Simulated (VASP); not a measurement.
# InP (F-43m) in VASP: notebook

InP is run at these levels: r2SCAN; tasks: single point.

All numbers are computed with VASP 6.6.1; they aren't measurements. Logs are shortened: lines on timing, memory, paths and dates and some standing lists are left out, and cuts for length are marked.

**The experiment to reproduce.**

From a printed reference work, data compilation, for a bulk crystal of InP at 1.6 K: band gap 1.4236 eV (direct).

How close the calculation comes is told below.

**1. The cell of the first run**

It takes space group F-43m (No. 216, cubic). The conventional cell has a = 5.847 Å, b = 5.847 Å, c = 5.847 Å, α = 90.00°, β = 90.00°, γ = 90.00°. In (site symmetry -43m) has 4 P at 2.53 Å within 3.3 Å. Within 3.3 Å of P (site symmetry -43m) lie 4 In at 2.53 Å.

**2. Single point, r2SCAN**

File POSCAR:

```
InP
1.0
    0.0000000000      2.9237328443      2.9237328443
    2.9237328443      0.0000000000      2.9237328443
    2.9237328443      2.9237328443      0.0000000000
In P
1 1
Direct
    0.0000000000      0.0000000000      0.0000000000
    0.2500000000      0.2500000000      0.2500000000
```

File INCAR.step1:

```
SYSTEM = InP
  ALGO = Normal
  EDIFF = 1E-5
  ENCUT = 550
  GGA = PE
  GGA_COMPAT = .False.
  ISMEAR = 1
  LASPH = .True.
  LCHARG = .False.
  LREAL = .False.
  LWAVE = .True.
  NBANDS = 16
  NELM = 120
  PREC = Accurate
  SIGMA = 0.02
```

File INCAR.step2:

```
SYSTEM = InP
  ALGO = Normal
  EDIFF = 1E-6
  ENCUT = 550
  GGA_COMPAT = .False.
  ISIF = 2
  ISMEAR = 1
  ISTART = 1
  LASPH = .True.
  LCHARG = .False.
  LMIXTAU = .True.
  LREAL = .False.
  LWAVE = .False.
  METAGGA = R2SCAN
  NBANDS = 16
  NELM = 120
  PREC = Accurate
  SIGMA = 0.02
```

File KPOINTS:

```
k-points
0
Gamma
  8 8 8
  0 0 0
```

Potentials or basis: VASP PAW PBE potentials, release 64 (In_d, P).

Started as:

```
$ cat potpaw_PBE.64/In_d/POTCAR potpaw_PBE.64/P/POTCAR > POTCAR
$ cp INCAR.step1 INCAR
$ mpirun -np 1 vasp_std > vasp.out
$ cp INCAR.step2 INCAR
$ mpirun -np 1 vasp_std > vasp.out
```

OUTCAR:

```text
SYSTEM = InP
   EDIFF = 1E-6
   ENCUT = 550
   ISIF = 2
   ISMEAR = 1
   ISTART = 1
   LASPH = .True.
   LREAL = .False.
   METAGGA = R2SCAN
   NELM = 120
   PREC = Accurate

 ion  position               nearest neighbor table
   1  0.000  0.000  0.000-   2 2.53   2 2.53   2 2.53   2 2.53
   2  0.250  0.250  0.250-   1 2.53   1 2.53   1 2.53   1 2.53

  LATTYP: Found a face centered cubic cell.
 ALAT       =     5.8474656886

  Lattice vectors:

 A1 = (   0.0000000000,   2.9237328443,   2.9237328443)
 A2 = (   2.9237328443,   0.0000000000,   2.9237328443)
 A3 = (   2.9237328443,   2.9237328443,   0.0000000000)

Analysis of symmetry for initial positions (statically):
=====================================================================
 Subroutine PRICEL returns:
 Original cell was already a primitive cell.

 Routine SETGRP: Setting up the symmetry group for a
 face centered cubic supercell.

 Subroutine GETGRP returns: Found 24 space group operations
 (whereof 24 operations were pure point group operations)
 out of a pool of 48 trial point group operations.

The static configuration has the point symmetry T_d .

Analysis of symmetry for dynamics (positions and initial velocities):
=====================================================================
 Subroutine PRICEL returns:
 Original cell was already a primitive cell.

 Routine SETGRP: Setting up the symmetry group for a
 face centered cubic supercell.

 Subroutine GETGRP returns: Found 24 space group operations
 (whereof 24 operations were pure point group operations)
 out of a pool of 48 trial point group operations.

The dynamic configuration has the point symmetry T_d .

 Subroutine INISYM returns: Found 24 space group operations
 (whereof 24 operations are pure point group operations),
 and found     1 'primitive' translations

----------------------------------------------------------------------------------------

                                     Primitive cell

  volume of cell :      49.9854

  direct lattice vectors                    reciprocal lattice vectors
     0.000000000  2.923732844  2.923732844    -0.171014257  0.171014257  0.171014257
     2.923732844  0.000000000  2.923732844     0.171014257 -0.171014257  0.171014257
     2.923732844  2.923732844  0.000000000     0.171014257  0.171014257 -0.171014257

  length of vectors
     4.134782641  4.134782641  4.134782641     0.296205382  0.296205382  0.296205382

  position of ions in fractional coordinates (direct lattice)
     0.000000000  0.000000000  0.000000000
     0.250000000  0.250000000  0.250000000

  ion indices of the primitive-cell ions
   primitive index   ion index
                 1           1
                 2           2

----------------------------------------------------------------------------------------

 KPOINTS: k-points

Automatic generation of k-mesh.
 Grid dimensions read from file:
 generate k-points for:    8    8    8

 Generating k-lattice:

  Cartesian coordinates                     Fractional coordinates (reciprocal lattice)
    -0.021376782  0.021376782  0.021376782     0.125000000  0.000000000  0.000000000
     0.021376782 -0.021376782  0.021376782     0.000000000  0.125000000  0.000000000
     0.021376782  0.021376782 -0.021376782     0.000000000  0.000000000  0.125000000

  Length of vectors
     0.037025673  0.037025673  0.037025673

  Shift w.r.t. Gamma in fractional coordinates (k-lattice)
     0.000000000  0.000000000  0.000000000

 Subroutine IBZKPT returns following result:
 ===========================================

 Found     29 irreducible k-points:

 Following reciprocal coordinates:
            Coordinates               Weight
  0.000000  0.000000  0.000000      1.000000
  0.125000  0.000000  0.000000      8.000000
  0.250000  0.000000  0.000000      8.000000
  0.375000  0.000000  0.000000      8.000000
  0.500000  0.000000  0.000000      4.000000
  0.125000  0.125000  0.000000      6.000000
[... 16 lines left out ...]
  0.500000  0.250000  0.125000     48.000000
 -0.375000  0.250000  0.125000     24.000000
 [... further k-points ...]
   k-points           NKPTS =     29   k-points in BZ     NKDIM =     29   number of bands    NBANDS=     16
   number of dos      NEDOS =    301   number of ions     NIONS =      2
   total plane-waves  NPLWV =  32768
   dimension x,y,z NGX =    32 NGY =   32 NGZ =   32
   dimension x,y,z NGXF=    64 NGYF=   64 NGZF=   64
   ions per type =               1   1
   NGX,Y,Z   is equivalent  to a cutoff of  12.87, 12.87, 12.87 a.u.
   NGXF,Y,Z  is equivalent  to a cutoff of  25.73, 25.73, 25.73 a.u.
 SYSTEM =  InP
   PREC   = accura    normal or accurate (medium, high low for compatibility)
   ISTART =      1    job   : 0-new  1-cont  2-samecut
   ICHARG =      0    charge: 1-file 2-atom 10-const
   ISPIN  =      1    spin polarized calculation?
   LNONCOLLINEAR =      F non collinear calculations
   LSORBIT =      F    spin-orbit coupling
   LASPH  =      T    aspherical Exc in radial PAW
   ENCUT  =  550.0 eV  40.42 Ry    6.36 a.u.   7.91  7.91  7.91*2*pi/ulx,y,z
   NELM   =    120;   NELMIN=  2; NELMDL=  0     # of ELM steps
   EDIFF  = 0.1E-05   stopping-criterion for ELM
   LREAL  =      F    real-space projection
   EDIFFG = 0.1E-04   stopping-criterion for IOM
   NSW    =      0    number of steps for IOM
   IBRION =     -1    ionic relax: 0-MD 1-quasi-New 2-CG
   NFREE  =      0    steps in history (QN), initial steepest desc. (CG)
   ISIF   =      2    stress and relaxation
   ISYM   =      2    0-nonsym 1-usesym 2-fastsym
   POTIM  = 0.5000    time-step for ionic-motion
   TEBEG  =    0.0;   TEEND  =   0.0 temperature during run
   PSTRESS=    0.0 pullay stress
   NELECT =      18.0000    total number of electrons
   NUPDOWN=      -1.0000    fix difference up-down
   EMIN   =  10.00;   EMAX   =-10.00  energy-range for DOS
   EFERMI =   0.00;   METHOD = LEGACY
   ISMEAR =     1;   SIGMA  =   0.02  broadening in eV -4-tet -1-fermi 0-gaus
   EFERMI_NEDOS =   21; number of points for ismear=-14 and -15
   IALGO  =     38    algorithm
   IMIX   =      4    mixing-type and parameters
     AMIX     =   0.40;   BMIX     =  1.00
     AMIX_MAG =   1.60;   BMIX_MAG =  1.00
  volume/ion in A,a.u.               =      24.99       168.66
  Fermi-wavevector in a.u.,A,eV,Ry     =   1.164710  2.200984 18.456990  1.356550
  Thomas-Fermi vector in A             =   2.301245
   LORBIT       =      0    0 simple, 1 ext, 2 COOP (PROOUT), +10 PAW based schemes
   METAGGA = R2SCAN    functional components
   LHFCALC =     F    Hartree Fock is set to
   AEXX    =    0.0000 exact exchange contribution
   IVDW    =     0    specifies the selected vdW correction
   LEPSILON=     F    determine dielectric tensor
   LRPA    =     F    only Hartree local field effects (RPA)
 non-spin polarized calculation
 Methfessel and Paxton  Order N= 1 SIGMA  =   0.02
  energy-cutoff  :      550.00
  volume of cell :       49.99
 maximum number of plane-waves:      1476
   NGX = 15   NGY = 15   NGZ = 15

 number of electron      18.0000003 magnetization

 Free energy of the ion-electron system (eV)
  ---------------------------------------------------
  ext. energy  EPLUGINS =         0.00000000
  ---------------------------------------------------
  free energy    TOTEN  =       -32.28789110 eV

  energy without entropy =      -32.28789790  energy(sigma->0) =      -32.28789337

 E-fermi :   5.1056     XC(G=0):  -9.9143

 val. band max:        5.0887968662   @ k =   0.0000   0.0000   0.0000
 cond. band min:       6.2987175216   @ k =   0.0000   0.0000   0.0000
 fundamental gap:      1.2099206555
 Fermi energy:         5.1056334701

 k-point     1 :       0.0000    0.0000    0.0000
  band No.  band energies     occupation
      1      -9.5803      2.00000
      2      -9.5803      2.00000
      3      -9.5803      2.00000
      4      -9.3971      2.00000
      5      -9.3971      2.00000
      6      -6.9609      2.00000
[... 8 lines left out ...]
     15      15.0216      0.00000
     16      15.0216      0.00000

 k-point     2 :       0.1250    0.0000    0.0000
  band No.  band energies     occupation
      1      -9.6030      2.00000
      2      -9.5720      2.00000
      3      -9.5720      2.00000
      4      -9.3969      2.00000
      5      -9.3969      2.00000
      6      -6.7700      2.00000
[... 8 lines left out ...]
     15      14.3628      0.00000
     16      15.0495      0.00000

 k-point     3 :       0.2500    0.0000    0.0000
  band No.  band energies     occupation
      1      -9.6539      2.00000
      2      -9.5540      2.00000
      3      -9.5540      2.00000
      4      -9.3943      2.00000
      5      -9.3943      2.00000
      6      -6.2389      2.00000
[... 8 lines left out ...]
     15      14.1428      0.00000
     16      14.7560      0.00000

 k-point     4 :       0.3750    0.0000    0.0000
  band No.  band energies     occupation
      1      -9.7007      2.00000
      2      -9.5399      2.00000
      3      -9.5399      2.00000
      4      -9.3876      2.00000
      5      -9.3876      2.00000
      6      -5.5316      2.00000
[... 8 lines left out ...]
     15      15.1490      0.00000
     16      15.1490      0.00000

 k-point     5 :       0.5000    0.0000    0.0000
  band No.  band energies     occupation
      1      -9.7191      2.00000
      2      -9.5353      2.00000
      3      -9.5353      2.00000
      4      -9.3834      2.00000
      5      -9.3834      2.00000
      6      -5.1295      2.00000
[... 8 lines left out ...]
     15      16.3428      0.00000
     16      16.3428      0.00000

 k-point     6 :       0.1250    0.1250    0.0000
  band No.  band energies     occupation
      1      -9.6188      2.00000
      2      -9.5640      2.00000
      3      -9.5640      2.00000
      4      -9.4035      2.00000
      5      -9.3914      2.00000
      6      -6.7071      2.00000
[... 8 lines left out ...]
     15      15.1715      0.00000
     16      15.4938      0.00000

 k-point     7 :       0.2500    0.1250    0.0000
  band No.  band energies     occupation
      1      -9.6600      2.00000
      2      -9.5487      2.00000
      3      -9.5452      2.00000
      4      -9.4082      2.00000
      5      -9.3859      2.00000
      6      -6.2897      2.00000
[... 8 lines left out ...]
     15      15.0594      0.00000
     16      16.0977      0.00000

 k-point     8 :       0.3750    0.1250    0.0000
  band No.  band energies     occupation
      1      -9.7013      2.00000
      2      -9.5363      2.00000
      3      -9.5293      2.00000
      4      -9.4047      2.00000
      5      -9.3808      2.00000
      6      -5.6262      2.00000
[... 8 lines left out ...]
     15      15.6843      0.00000
     16      15.7255      0.00000

 k-point     9 :       0.5000    0.1250    0.0000
  band No.  band energies     occupation
      1      -9.7237      2.00000
      2      -9.5305      2.00000
      3      -9.5237      2.00000
      4      -9.3946      2.00000
      5      -9.3811      2.00000
      6      -5.0595      2.00000
[... 8 lines left out ...]
     15      16.3697      0.00000
     16      16.4124      0.00000
[... 172 lines left out ...]
 k-point    19 :       0.5000    0.3750    0.0000
  band No.  band energies     occupation
      1      -9.7771      2.00000
      2      -9.4794      2.00000
      3      -9.4730      2.00000
      4      -9.4421      2.00000
      5      -9.3639      2.00000
      6      -4.5868      2.00000
[... 8 lines left out ...]
     15      16.5931      0.00000
     16      17.8020      0.00000

 k-point    20 :      -0.3750    0.3750    0.0000
  band No.  band energies     occupation
      1      -9.7628      2.00000
      2      -9.4965      2.00000
      3      -9.4804      2.00000
      4      -9.4266      2.00000
      5      -9.3745      2.00000
      6      -4.4536      2.00000
[... 8 lines left out ...]
     15      15.5351      0.00000
     16      18.7847      0.00000

 k-point    21 :       0.5000    0.5000    0.0000
  band No.  band energies     occupation
      1      -9.7917      2.00000
      2      -9.4642      2.00000
      3      -9.4642      2.00000
      4      -9.4525      2.00000
      5      -9.3583      2.00000
      6      -4.4432      2.00000
[... 8 lines left out ...]
     15      16.4244      0.00000
     16      17.5459      0.00000

 k-point    22 :       0.3750    0.2500    0.1250
  band No.  band energies     occupation
      1      -9.6975      2.00000
      2      -9.5324      2.00000
      3      -9.5254      2.00000
      4      -9.4136      2.00000
      5      -9.3806      2.00000
      6      -5.8001      2.00000
[... 8 lines left out ...]
     15      15.8693      0.00000
     16      17.4231      0.00000

 k-point    23 :       0.5000    0.2500    0.1250
  band No.  band energies     occupation
      1      -9.7256      2.00000
      2      -9.5249      2.00000
      3      -9.5091      2.00000
      4      -9.4097      2.00000
      5      -9.3804      2.00000
      6      -5.1541      2.00000
[... 8 lines left out ...]
     15      16.6038      0.00000
     16      17.1255      0.00000

 k-point    24 :      -0.3750    0.2500    0.1250
  band No.  band energies     occupation
      1      -9.7359      2.00000
      2      -9.5236      2.00000
      3      -9.5032      2.00000
      4      -9.4035      2.00000
      5      -9.3832      2.00000
      6      -4.7952      2.00000
[... 8 lines left out ...]
     15      16.4009      0.00000
     16      17.0993      0.00000

 [... further k-points ...]

------------------------ aborting loop because EDIFF is reached ----------------------------------------

  FORCE on cell =-STRESS in cart. coord.  units (eV):
  Direction    XX          YY          ZZ          XY          YZ          ZX
  --------------------------------------------------------------------------------------
  -------------------------------------------------------------------------------------
  Total        0.6601864      0.6601864      0.6601864     -0.0000000      0.0000000     -0.0000000
  in kB       21.1608976     21.1608976     21.1608976     -0.0000000      0.0000000     -0.0000000
  external PRESSURE =      21.1608976 kB  Pullay stress =       0.0000000 kB

 VOLUME and BASIS-vectors are now :
 -----------------------------------------------------------------------------
  energy-cutoff  :      550.00
  volume of cell :       49.99
      direct lattice vectors                 reciprocal lattice vectors
     0.000000000  2.923732844  2.923732844    -0.171014257  0.171014257  0.171014257
     2.923732844  0.000000000  2.923732844     0.171014257 -0.171014257  0.171014257
     2.923732844  2.923732844  0.000000000     0.171014257  0.171014257 -0.171014257

 POSITION                                       TOTAL-FORCE (eV/Angst)
 -----------------------------------------------------------------------------------
      0.00000      0.00000      0.00000        -0.000000     -0.000000     -0.000000
      1.46187      1.46187      1.46187         0.000000      0.000000      0.000000
 -----------------------------------------------------------------------------------
    total drift:                                0.000000      0.000000      0.000000

  FREE ENERGIE OF THE ION-ELECTRON SYSTEM (eV)
  ---------------------------------------------------
  free  energy   TOTEN  =       -32.2878911040 eV

  energy  without entropy=      -32.2878978984  energy(sigma->0) =      -32.28789337
```

Run time: 1.7 min. Hardware: 1 thread of Intel Xeon 8259CL, shared host; peak memory 0.19 GiB.

What came out:

```
Free energy            : -32.2879 eV
Pressure               : 2.1 GPa
Band gap on the k mesh : 1.21 eV
```

Caveat: the PAW data sets were made with another functional, which shifts forces and pressure a little; spin-orbit coupling is left out, which moves the levels of the heavy elements.

**3. Single point, r2SCAN**

This run uses another cell than the first one, of 25.77 Å³/atom.

File POSCAR:

```
InP
1.0
    0.0000000000      2.9535689347      2.9535689347
    2.9535689347      0.0000000000      2.9535689347
    2.9535689347      2.9535689347      0.0000000000
In P
1 1
Direct
    0.0000000000      0.0000000000      0.0000000000
    0.7500000000      0.7500000000      0.7500000000
```

File INCAR.step1:

```
PREC = Accurate
ENCUT = 550
ISMEAR = 0
SIGMA = 0.05
LREAL = F
LASPH = T
NELM = 120
NBANDS = 16
GGA = PE
ALGO = Normal
EDIFF = 1E-5
LWAVE = T
LCHARG = F
GGA_COMPAT = F
```

File INCAR.step2:

```
PREC = Accurate
ENCUT = 550
EDIFF = 1E-6
ISMEAR = 0
SIGMA = 0.05
LREAL = F
LASPH = T
NELM = 120
ALGO = Normal
ISIF = 2
LWAVE = F
LCHARG = F
METAGGA = R2SCAN
LMIXTAU = T
NBANDS = 16
ISTART = 1
GGA_COMPAT = F
```

File KPOINTS:

```
Automatic mesh
0
Gamma
  8 8 8
```

Potentials or basis: VASP PAW PBE potentials, release 64 (In_d, P).

Started as:

```
$ cat potpaw_PBE.64/In_d/POTCAR potpaw_PBE.64/P/POTCAR > POTCAR
$ cp INCAR.step1 INCAR
$ mpirun -np 1 vasp_std > vasp.out
$ cp INCAR.step2 INCAR
$ mpirun -np 1 vasp_std > vasp.out
```

Wall time 81 s (1 thread of Intel Xeon (Emerald Rapids), shared host); peak memory 0.19 GiB.

Results (log left out):

```
Free energy            : -32.2977 eV
Pressure               : -0.1 GPa
Band gap on the k mesh : 1.03 eV
```

Levels at points of the mesh, in eV from the valence-band top:
| k point | band 7 | band 8 | band 9 | band 10 | band 11 | band 12 |
| --- | --- | --- | --- | --- | --- | --- |
| (0.00, 0.00, 0.00) | 0.00 | 0.00 | 0.00 | 1.03 | 4.44 | 4.44 |
| (0.50, 0.00, 0.00) | -5.75 | -0.97 | -0.97 | 1.80 | 5.16 | 5.16 |
| (0.50, 0.50, 0.00) | -5.77 | -2.33 | -2.33 | 2.04 | 2.55 | 9.73 |

Caveat: the PAW data sets were made with another functional, which shifts forces and pressure a little; spin-orbit coupling is left out, which moves the levels of the heavy elements.

**4. How close it comes**

Step 3. A measured gap of InP is 1.4236 eV (direct; 1.6 K; a printed reference work, data compilation); the calculated 1.03 eV misses it by -0.39 eV. Spin-orbit coupling on In is left out. The value is that of r2SCAN, without temperature or zero-point motion.
